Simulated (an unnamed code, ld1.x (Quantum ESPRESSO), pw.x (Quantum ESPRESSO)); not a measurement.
## From atom to crystal: TM potential for magnesium (Mg)

ld1.x (Quantum ESPRESSO) 7.5 input, shortened:

```
&input
   title='Mg', zed=12., rel=1, dft='PBE', iswitch=3,
   config='[Ne] 3s1.75 3p0'
 /
 &inputp
   pseudotype=2, tm=.true., lloc=0,
   nlcc=.false.
 /
2
3P  2  1   0.00   0.00  2.80  2.80  0.0
3S  1  0   1.75   0.00  2.45  2.45  0.0
 &test
   configts(1)='3s1.75 3p0'
 /
```

Crystal test: fcc Mg in pw.x 7.5, no spin, 13³ k-points, Fermi–Dirac smearing 0.01 Ry, cutoffs 35/140 Ry. The reference is all-electron LAPW (unnamed code) with the same functional, mesh and smearing; V0 and B0 come from Birch–Murnaghan fits to the pressures at five volumes. Errors are pseudo minus all-electron; Δ is the rms difference of the E(V) curves that follow from these fits, minima aligned, over ±6 % about the mean V0. Mesh and smearing are coarse, so the numbers serve the comparison and aren't converged zero-temperature values; the lattice is a test structure that the element need not adopt.

All-electron: a0 = 4.524 Å (V0 = 23.15 Å³/atom), B0 = 35.0 GPa.

**Question.** How far does the potential miss the all-electron equation of state?

**Answer.** mean pressure error (GPa): +1.16; a0 (Å): 4.573; a0 error (%): +1.07; B0 error (%): -3.5; Δ (meV/atom): 5.7. This is a poor potential for the solid.

| V (Å³/atom) | P all-electron (GPa) | P pseudo (GPa) |
| --- | --- | --- |
| 22.038 | 1.91 | 3.24 |
| 22.618 | 0.86 | 2.09 |
| 23.198 | -0.07 | 1.08 |
| 23.778 | -0.88 | 0.18 |
| 24.358 | -1.60 | -0.61 |

**Question.** At the middle volume, how do free energy and pressure move when the wave cutoff is lowered (ecutrho kept at four times it)?

**Answer.**

| cutoff (Ry) | shift of F (meV/atom) | shift of P (GPa) |
| --- | --- | --- |
| 16 | +11.7 | -0.11 |
| 21 | +4.3 | -0.04 |
| 28 | +0.6 | +0.00 |

The run at the middle volume (84 k-points, 6 iterations) took about 3.3 s on one core of a shared host (Neoverse-V2, 96 threads, 742 GiB, load 42).
